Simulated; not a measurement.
**Pressure against volume in Nd2BeCl**

It was reached by relaxing an invented guess, and it needn't be the stable form of this composition.

Computed with DFT PBE, scalar-relativistic, plane waves, PAW, and for the lanthanide a 4f-in-core norm-conserving potential. Plane waves to 660 eV, an 8×8×8 mesh through Γ for the 8-atom cell and 0.10 eV Gaussian smearing; no spin polarisation.

Space group I4_1/amd:1 (No. 141). a = 5.777 Å, b = 5.777 Å, c = 11.728 Å, α = 90.00°, β = 90.00°, γ = 90.00°
| atom | site | symmetry | x | y | z |
| --- | --- | --- | --- | --- | --- |
| Nd | 8e | 2mm. | 0.0000 | 0.0000 | 0.2548 |
| Be | 4b | -4m2 | 0.5000 | 0.5000 | 0.0000 |
| Cl | 4a | -4m2 | 0.0000 | 0.0000 | 0.0000 |

The cell was set to several volumes, with shape and atoms relaxed at each where symmetry leaves them free. Pressure is positive in compression, and energies count from the lowest row. No row has a gap on its mesh.

| row | V (Å³/atom) | P (GPa) | ΔE (meV/atom) |
| --- | --- | --- | --- |
| 1 | 21.528 | 9.09 | 73.5 |
| 2 | 22.262 | ? | ? |
| 3 | 22.996 | 3.76 | 16.1 |
| 4 | 23.730 | 1.72 | 3.8 |
| 5 | 24.464 | 0.01 | 0.0 |
| 6 | 25.198 | -1.39 | 3.3 |
| 7 | 25.932 | -2.52 | 12.3 |
| 8 | 26.911 | -3.57 | 30.9 |

Question: Find B = −V·ΔP/ΔV from rows 4 and 6 and from rows 1 and 3, and from the two its slope B′ and its value B0 at zero pressure.

Answer: Rows 4 and 6 give −(23.730 + 25.198)/2 × (-1.39 − (1.72))/(25.198 − 23.730) = 51.8 GPa at a mean pressure of 0.17 GPa. Rows 1 and 3 give −(21.528 + 22.996)/2 × (3.76 − (9.09))/(22.996 − 21.528) = 80.8 GPa at a mean pressure of 6.42 GPa. So B′ = (80.8 − 51.8)/(6.42 − (0.17)) = 4.64 and B0 = 51.8 − 4.64 × (0.17) = 51.0 GPa. A third-order Birch–Murnaghan fit to all the energies gives B0 = 50.2 GPa and B′ = 5.6.

Question: Estimate the pressure and energy of row 2.

Answer: From row 5, V0 = 24.464 × (1 + (0.01)/51.0) = 24.469 Å³/atom. Murnaghan's form P = (B0/B′)·[(V0/V)^B′ − 1] gives (51.0/4.64) × [(24.469/22.262)^4.64 − 1] = 6.05 GPa; the computed pressure is 6.20 GPa, so the estimate is off by -0.15 GPa. The work of compression from row 3, with the mean of the two pressures, gives ΔE = 16.1 + (6.05 + 3.76)/2 × (22.996 − 22.262)/160.2 × 1000 = 38.6 meV/atom (1 eV/Å³ = 160.2 GPa); the computed value is 38.7 meV/atom.

All volumes keep the k mesh of the relaxed cell. A later test with randomly moved atoms came back to the same energy, though modes that don't fit the test's cell weren't probed.

The lanthanide is trivalent by construction, without f bands, f moments or other valences.

Wall time of the runs with 8 atoms in the input, where recorded: PBE cell relaxation (2 runs), 49 s to 4 min each; PBE fixed-volume relaxation (7 runs), 2.8 to 4.7 min each. They ran on one thread of Arm Neoverse V2. Launch command: `dft run input.yaml --threads 1 --pin off --max-ram 2816MiB --backend cpu --events-out ev --progress --plain --runs-dir out`. This isn't a like-for-like benchmark. The hosts were shared with other jobs. The program was a development build.
